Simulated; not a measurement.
## What DFT gives for ScAl₃C₃

```
C Sc Al
1.0
     3.38716   -0.02052    0.03087
    -1.71135    2.90358   -0.04148
     0.15436   -0.15037   16.42013
C Sc Al
6 2 6
Direct
  0.38141 0.71118 0.24945
  0.65731 0.38277 0.75307
  0.41494 0.69812 0.58645
  0.69949 0.33846 0.08555
  0.31128 0.67216 0.91512
  0.64931 0.33476 0.42143
  0.91997 0.97401 0.99645
  0.00642 0.99519 0.49708
  0.35542 0.68431 0.12749
  0.70576 0.33766 0.64520
  0.36856 0.69096 0.36408
  0.68570 0.35929 0.86825
  0.29954 0.70576 0.73907
  0.67135 0.34053 0.24940
```

Level: r2SCAN, no spin polarisation; 500 eV; 6×6×2 Γ-centred mesh; fermi-dirac occupations (width 0.1 eV); the program, fixed geometry.

(1) Metal or insulator? Give the gap.

(2) What does the stress say?

(3) Which atom feels the largest force, and which way?

(4) What is the character of the valence top and the conduction bottom?

Origin: a strained cell with displaced atoms, so it need not be a known compound. Caveats: atoms or cell far from equilibrium.

Results:

(1) The gap is 0.31 eV, indirect (the least direct gap found is 1.60 eV).

(2) The pressure is 5.8 GPa (compression positive), so with the atoms held at these fractions the cell would first expand; the forces are large, so a full relaxation may end otherwise. The principal stresses -4.1, 6.7, 14.8 GPa differ, so its shape would change too.

(3) The largest is on Al10: 8.06 eV/Å, components (-0.87, 0.36, -8.01). It makes 165° with the line to a nearest neighbour, C2 at 1.79 Å, pointing away from it.

(4) Within 0.7 eV of the edges, the states project mainly on C p (84 %) below the gap and on Sc d (58 %), Al p (14 %) and C p (12 %) above it.

Timing: the run behind this (14 atoms in its input) took 4.3 min on 2 threads (processor not recorded). The program was a development build.
